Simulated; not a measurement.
**Guessed and relaxed cells of HfSiW3**

The guess for HfSiW3 was proposed by analogy with related compounds (Cmmm, No. 65). Its size is a guess.

POSCAR.start

```
Hf Si W
1.0
     2.27500  -11.35000    0.00000
     2.27500   11.35000    0.00000
     0.00000    0.00000    3.20000
Hf Si W
2 2 6
Cartesian
  2.2750 -6.8100 0.0000
  2.2750 6.8100 0.0000
  2.2750 4.5400 1.6000
  2.2750 -4.5400 1.6000
  0.0000 0.0000 0.0000
  2.2750 9.0800 1.6000
  2.2750 -9.0800 1.6000
  2.2750 2.2700 0.0000
  2.2750 0.0000 1.6000
  2.2750 -2.2700 0.0000
```

Computed with DFT PBE, scalar-relativistic, plane waves, PAW. Cutoff 420 eV, Gaussian smearing, Γ-centred meshes. Cell and atoms relax first on a coarse mesh, the cell is then made exact in the group found at 0.06 to 0.08 Å, and last on a converged mesh; the steps can't lower the symmetry of their start. No spin polarisation.

POSCAR.end

```
Hf Si W
1.0
     2.21826  -11.44101    0.00000
     2.21826   11.44101    0.00000
     0.00000    0.00000    3.25969
Hf Si W
2 2 6
Direct
  0.79525 0.20475 0.00000
  0.20475 0.79525 0.00000
  0.31720 0.68280 0.50000
  0.68280 0.31720 0.50000
  0.00000 0.00000 0.00000
  0.09908 0.90092 0.50000
  0.90092 0.09908 0.50000
  0.40485 0.59515 0.00000
  0.50000 0.50000 0.50000
  0.59515 0.40485 0.00000
```

The symmetry stays Cmmm (No. 65). The volume per atom stays near 16.5 Å³. The shortest distance goes from 2.78 Å (Hf–Si, Hf–W and Si–W) to 2.58 Å (Si–W).

For HfSiW3, the volume per atom is 16.55 Å³ and the density is 15.22 g/cm³. The energy over the elements is −0.13 eV/atom and the gap on the 8×8×10 mesh of the 10-atom cell is 0 eV (a metal).

Formation energies are uncorrected and refer to the elements' standard structures at the same level. It lies below the elements, which doesn't yet make it stable against other compounds or structures.

The last run used Gaussian smearing of 0.10 eV. Spin–orbit coupling, which can matter for Hf and W, is left out. Symmetry constrained the relaxation, so the result can be a saddle point.

Of two of the runs behind this (PBE cell relaxation; inputs of 10 atoms), the shorter needed 5.1 min of wall time and the longer 23 min, on one thread of Intel Xeon at 2.5 GHz (Skylake/Cascade Lake). Launch command: `dft run input.yaml --threads 1 --pin off --max-ram 2560MiB --backend cpu --events-out ev --progress --plain --runs-dir out`. The hosts were shared, so the times are rough. The program was a development build.
